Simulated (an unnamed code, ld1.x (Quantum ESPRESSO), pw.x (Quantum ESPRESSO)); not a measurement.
## From atom to crystal: PAW potential for aluminium

```json
{
 "Element": "aluminium (Al)",
 "Generator": "ld1.x (Quantum ESPRESSO) 7.5",
 "Type": "PAW",
 "Functional": "LDA (PW92)",
 "Relativity": "scalar-relativistic",
 "Frozen core": "[Ne]",
 "Valence charge": "3",
 "Reference configuration": "3s2 3p1",
 "Partial waves": "3s (bound): rcut 1.50, rcutus 2.00 bohr; 3s channel at 3.25 Ry: rcut 1.50, rcutus 2.00 bohr; 3p (bound): rcut 2.20, rcutus 2.35 bohr; 3p channel at 3.35 Ry: rcut 2.20, rcutus 2.35 bohr; 3d channel at -0.2 Ry: rcut 2.30, rcutus 2.45 bohr; 3d channel at 0.45 Ry: rcut 2.30, rcutus 2.45 bohr",
 "Local potential": "all-electron potential smoothed inside 2.40 bohr (lloc = -1)",
 "Core correction": "a·sin(br)/r model core, default radius (core density twice the valence density)",
 "Augmentation charge": "PSQ, radius 1.25 bohr"
}
```

Atomic tests: cutoffs needed: 8 Ry and 10 Ry (the cutoffs (Ry, on a coarse ladder) from which the occupation-weighted sum of valence levels, in a spherical-Bessel basis at the reference potential, stays within 10 and 1 mRy of its value at 400 Ry); ghost test: no extra level below or beside the all-electron valence levels (s, p, d, f tested) (spherical-Bessel basis up to 400 Ry, 20 bohr box); largest excitation error: -25 meV (all-electron minus pseudo) for 3s1 3p0, out of 7 test configurations.

Crystal test: fcc Al in pw.x 7.5, no spin, 14³ k-points, Fermi–Dirac smearing 0.01 Ry, cutoffs 40/400 Ry. The reference is all-electron LAPW (unnamed code) with the same functional, mesh and smearing; V0 and B0 come from Birch–Murnaghan fits to the pressures at five volumes. Errors are pseudo minus all-electron; Δ is the rms difference of the E(V) curves that follow from these fits, minima aligned, over ±6 % about the mean V0. Mesh and smearing are coarse, so the numbers serve the comparison and aren't converged zero-temperature values; the lattice is a test structure that the element need not adopt.

All-electron: a0 = 3.983 Å (V0 = 15.80 Å³/atom), B0 = 82.8 GPa.

Question: How far does the potential miss the all-electron equation of state?

Answer: mean pressure error (GPa): +0.07; a0 (Å): 3.984; a0 error (%): +0.03; B0 error (%): +0.8; Δ (meV/atom): 0.2.

```tsv
V (Å³/atom)	P all-electron (GPa)	P pseudo (GPa)
15.050	4.50	4.62
15.446	1.97	2.06
15.842	-0.23	-0.16
16.238	-2.14	-2.09
16.634	-3.79	-3.76
```

Question: At the middle volume, how do free energy and pressure move when the wave cutoff is lowered (ecutrho held at 400 Ry)?

Answer:

```tsv
cutoff (Ry)	shift of F (meV/atom)	shift of P (GPa)
18	+1.8	-0.05
24	+0.7	-0.00
32	+0.2	-0.01
```

The run at the middle volume (104 k-points, 5 iterations) took about 5.7 s on one core of a shared host (Intel(R) Xeon(R) Platinum 8375C CPU @ 2.90GHz, 96 threads, 744 GiB, load 39).
